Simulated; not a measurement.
The calculation used an electronic-structure code, DFT PBE, scalar-relativistic, plane waves, PAW. All cells share a 420 eV cutoff and Γ-centred k meshes spaced at most about 0.3 Å⁻¹ (about 0.25 or finer for metals, 2π included). No spin polarisation.

Temperature and zero-point effects are left out.

Compare these two cells of La3AsPt2, each relaxed at this level.

A.

Space group P6/mmm (No. 191). a = 7.550 Å, b = 7.550 Å, c = 3.920 Å, α = 90.00°, β = 90.00°, γ = 120.00°
```csv
atom,site,symmetry,x,y,z
La,3g,mmm,0.5000,0.0000,0.5000
As,1a,6/mmm,0.0000,0.0000,0.0000
Pt,2c,-6m2,0.3333,0.6667,0.0000
```

B.

Space group P-6m2 (No. 187). a = 5.114 Å, b = 5.114 Å, c = 6.355 Å, α = 90.00°, β = 90.00°, γ = 120.00°
```
atom  site  symmetry       x       y       z
  La    1f      -6m2  0.6667  0.3333  0.5000
  La    1a      -6m2  0.0000  0.0000  0.0000
  La    1b      -6m2  0.0000  0.0000  0.5000
  As    1e      -6m2  0.6667  0.3333  0.0000
  Pt    2h       3m.  0.3333  0.6667  0.2762
```

Task: Which form is favoured at zero pressure, and by what margin per atom?

Result: A is lower, by 95 meV/atom. A has space group P6/mmm (No. 191), 32.3 Å³/atom and no gap on its mesh; B has space group P-6m2 (No. 187), 24.0 Å³/atom and no gap. The shortest distance is 2.93 Å (La–Pt) in A and 2.84 Å (Pt–Pt) in B. The lower one is the more open, so pressure narrows the difference. In A, La has 4 Pt at 2.93 Å, 6 La at 3.78–3.92 Å and 4 As at 4.25 Å; around As lie 2 As at 3.92 Å, 12 La at 4.25 Å and 6 Pt at 4.36 Å; Pt has 6 La at 2.93 Å, 2 Pt at 3.92 Å, 3 As at 4.36 Å and 3 Pt at 4.36 Å. In B, around La on its first site lie 3 La at 2.95 Å, 2 As at 3.18 Å, 6 Pt at 3.28 Å and 6 La at 4.34 Å; As has 3 La at 2.95 Å, 2 La at 3.18 Å and 6 Pt at 3.43 Å; Pt is surrounded by 1 Pt at 2.84 Å, 9 La at 3.28–3.43 Å, 3 As at 3.43 Å and 1 Pt at 3.51 Å; 2 more sites not described. Both come from invented guesses. The lowest form computed isn't among them: it has space group I4/mmm (No. 139), 31.2 Å³/atom and lies 137 meV/atom below the best shown.

Spin–orbit coupling, which can matter for Pt, is left out. Cells relaxed within their symmetry can be saddle points. Some structure types and database cells were kept out of the candidates from the start, so a known form may be missing.
